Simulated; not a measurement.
Pressure against volume in Mg4Ge3N

The cell was found from a proposed guess, not taken from experiment.

These are results of DFT PBE, scalar-relativistic, plane waves, PAW, not measurements. Plane waves to 420 eV, a 12×12×2 mesh through Γ for the 8-atom cell and 0.10 eV Gaussian smearing; no spin polarisation.

```
Mg Ge N
1.0
     3.19870    0.00000    0.00000
    -1.59935    2.77016    0.00000
     0.00000    0.00000   15.78562
Mg Ge N
4 3 1
Direct
  0.66667 0.33333 0.93417
  0.33333 0.66667 0.06583
  0.66667 0.33333 0.64145
  0.33333 0.66667 0.35855
  0.00000 0.00000 0.50000
  0.66667 0.33333 0.22083
  0.33333 0.66667 0.77917
  0.00000 0.00000 0.00000
```

The cell was set to several volumes, with shape and atoms relaxed at each where symmetry leaves them free. Pressure is positive in compression, and energies count from the lowest row. No row has a gap on its mesh.

```tsv
row	V (Å³/atom)	P (GPa)	ΔE (meV/atom)
1	15.386	10.19	60.0
2	15.911	7.02	32.1
3	16.435	?	?
4	16.960	2.03	3.3
5	17.484	-0.01	0.0
6	18.009	-1.78	3.0
7	18.533	-3.27	11.3
8	19.233	-4.91	29.2
```

Question: Find B = −V·ΔP/ΔV from rows 4 and 6 and from rows 1 and 2, and from the two its slope B′ and its value B0 at zero pressure.

Answer: Rows 4 and 6 give −(16.960 + 18.009)/2 × (-1.78 − (2.03))/(18.009 − 16.960) = 63.5 GPa at a mean pressure of 0.12 GPa. Rows 1 and 2 give −(15.386 + 15.911)/2 × (7.02 − (10.19))/(15.911 − 15.386) = 94.5 GPa at a mean pressure of 8.61 GPa. So B′ = (94.5 − 63.5)/(8.61 − (0.12)) = 3.65 and B0 = 63.5 − 3.65 × (0.12) = 63.1 GPa. A third-order Birch–Murnaghan fit to all the energies gives B0 = 62.3 GPa and B′ = 3.7.

Question: Estimate the pressure and energy of row 3.

Answer: From row 5, V0 = 17.484 × (1 + (-0.01)/63.1) = 17.481 Å³/atom. Murnaghan's form P = (B0/B′)·[(V0/V)^B′ − 1] gives (63.1/3.65) × [(17.481/16.435)^3.65 − 1] = 4.37 GPa; the computed pressure is 4.34 GPa, so the estimate is off by +0.03 GPa. The work of compression from row 4, with the mean of the two pressures, gives ΔE = 3.3 + (4.37 + 2.03)/2 × (16.960 − 16.435)/160.2 × 1000 = 13.8 meV/atom (1 eV/Å³ = 160.2 GPa); the computed value is 13.7 meV/atom.

All volumes keep the k mesh of the relaxed cell. Symmetry constrained the relaxation, so the result can be a saddle point.

Wall-clock times with 8 atoms in the input, where recorded: PBE fixed-volume relaxation (7 runs), 43 to 51 s each; PBE cell relaxation (2 runs), 70 s each. They ran on one thread of Intel Xeon Platinum 8488C (Sapphire Rapids). Launch command: `dft run input.yaml --threads 1 --pin off --max-ram 2560MiB --backend cpu --events-out ev --progress --plain --runs-dir out`. Each time covers all that its run computed. The hosts were shared with other jobs. The program was a development build.
